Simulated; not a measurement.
The elements of this relaxed trial crystal are hidden behind letters.

```
lattice vectors (Å)
   4.1671    0.0000    0.0000
   0.0000    4.1671    0.0000
   0.0000    0.0000    5.0187
fractional positions
X 0.0000 0.0000 0.5000
Z 0.5000 0.5000 0.0000
Q 0.0000 0.0000 0.0000
```

The calculation used DFT PBE, scalar-relativistic, plane waves, PAW, and for the lanthanide a 4f-in-core norm-conserving potential. The final run on the 3-atom cell used 660 eV, a Γ-centred 12×12×10 mesh, 0.10 eV smearing and no spin polarisation.

| Property | Result |
| --- | --- |
| Space group | P4/mmm (No. 123) |
| Conventional cell | a = 4.167 Å, c = 5.019 Å |
| Volume per atom | 29.05 Å³ |
| Density | 3.42 g/cm³ |
| Energy over the elements | −0.16 eV/atom |
| Gap on the 12×12×10 mesh of the 3-atom cell | 0 eV (a metal) |

Energies are uncorrected and count from the elements' standard states at the same level.

Task: X is an s-block element of period 2, Z is a lanthanide and Q is a p-block element of period 3. Which elements are they?

Result: X = Li, Z = Nd, Q = Si, so the formula is LiNdSi. Density times volume gives a mean mass of 3.42 × 29.05/1.6605 = 59.8 u per atom, and this set has 59.8 u. Li is surrounded by 2 Si at 2.51 Å, 8 Nd at 3.87 Å and 4 Li at 4.17 Å; Nd has 4 Si at 2.95 Å, 8 Li at 3.87 Å and 4 Nd at 4.17 Å; around Si lie 2 Li at 2.51 Å and 4 Nd at 2.95 Å. Other sets within the hints have nearly the same mass, so mass alone doesn't settle it; this one was computed.

A structure relaxed within its symmetry needn't be a true minimum. Another cell of LiNdSi relaxed alike, in P6_3/mmc, lies 0.38 eV/atom lower, so this cell isn't the stable form at this level.

The lanthanide is trivalent by construction, without f bands, f moments or other valences. The reference runs of the other elements, and any phases without the lanthanide, used 420 eV, which shifts energies against them by under 10 meV/atom. The lanthanide's reference is the lowest of its hcp, dhcp and fcc cells.

Wall-clock times, where recorded: PBE single point (3 atoms), 3.6 s; PBE cell relaxation (3 runs, 3 to 6 atoms), 38 s to 2.9 min each. They ran on one thread of Intel Xeon at 2.7 GHz. Launch command: `dft run input.yaml --threads 1 --pin off --max-ram 2560MiB --backend cpu --events-out ev --progress --plain --runs-dir out`. Each time covers all that its run computed. The hosts were shared with other jobs. The program was a development build.
